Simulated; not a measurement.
Level of theory: DFT PBE, scalar-relativistic, plane waves, PAW. Settings: cutoff 420 eV, Γ-centred meshes spaced at most about 0.3 Å⁻¹, and about 0.25 Å⁻¹ or finer for metals (2π included), Gaussian smearing. No spin polarisation.

These are static total energies at zero pressure.

Problem. Order these relaxed structures of ZrSb3 by energy, lowest first, with the energy over the lowest of them.
A.

```cif
data_structure
_symmetry_space_group_name_H-M 'Pm-3n'
_symmetry_Int_Tables_number 223
_cell_length_a 5.8379
_cell_length_b 5.8379
_cell_length_c 5.8379
_cell_angle_alpha 90.000
_cell_angle_beta 90.000
_cell_angle_gamma 90.000
_cell_volume 198.97
loop_
_atom_site_label
_atom_site_type_symbol
_atom_site_symmetry_multiplicity
_atom_site_Wyckoff_symbol
_atom_site_fract_x
_atom_site_fract_y
_atom_site_fract_z
_atom_site_occupancy
Zr1 Zr 2 a 0.50000 0.50000 0.50000 1
Sb1 Sb 6 c 0.50000 0.25000 0.00000 1
```

B.

```cif
data_structure
_symmetry_space_group_name_H-M 'P6_3/mmc'
_symmetry_Int_Tables_number 194
_cell_length_a 5.0622
_cell_length_b 5.0622
_cell_length_c 9.6423
_cell_angle_alpha 90.000
_cell_angle_beta 90.000
_cell_angle_gamma 120.000
_cell_volume 213.99
loop_
_atom_site_label
_atom_site_type_symbol
_atom_site_symmetry_multiplicity
_atom_site_Wyckoff_symbol
_atom_site_fract_x
_atom_site_fract_y
_atom_site_fract_z
_atom_site_occupancy
Zr1 Zr 2 c 0.33333 0.66667 0.25000 1
Sb1 Sb 2 b 0.00000 0.00000 0.25000 1
Sb2 Sb 4 f 0.33333 0.66667 0.56918 1
```

C.

```cif
data_structure
_symmetry_space_group_name_H-M 'Pm-3m'
_symmetry_Int_Tables_number 221
_cell_length_a 4.6661
_cell_length_b 4.6661
_cell_length_c 4.6661
_cell_angle_alpha 90.000
_cell_angle_beta 90.000
_cell_angle_gamma 90.000
_cell_volume 101.59
loop_
_atom_site_label
_atom_site_type_symbol
_atom_site_symmetry_multiplicity
_atom_site_Wyckoff_symbol
_atom_site_fract_x
_atom_site_fract_y
_atom_site_fract_z
_atom_site_occupancy
Zr1 Zr 1 a 0.00000 0.00000 0.00000 1
Sb1 Sb 3 c 0.00000 0.50000 0.50000 1
```

Solution. B (0 meV/atom), A (54 meV/atom), C (216 meV/atom). Forms: B anti-Na3As type, P6_3/mmc; A A15 type, Pm-3n; C Cu3Au (L1_2) type, Pm-3m. Counting Sb atoms around Zr (those within 1.25 times the shortest such distance or 1.15 times the sum of covalent radii; a plus sign parts nearer from farther groups): B has Zr 5+6; A has Zr 12; C has Zr 12. A holds Sb–Sb chains (shortest 2.92 Å) (bonds between like non-metal atoms; other contacts aren't counted). All come from invented guesses.

These runs have no spin–orbit coupling, which can matter for Sb. Cells relaxed within their symmetry can be saddle points. Some types were kept out of the candidates beforehand, so the set may lack a known form.
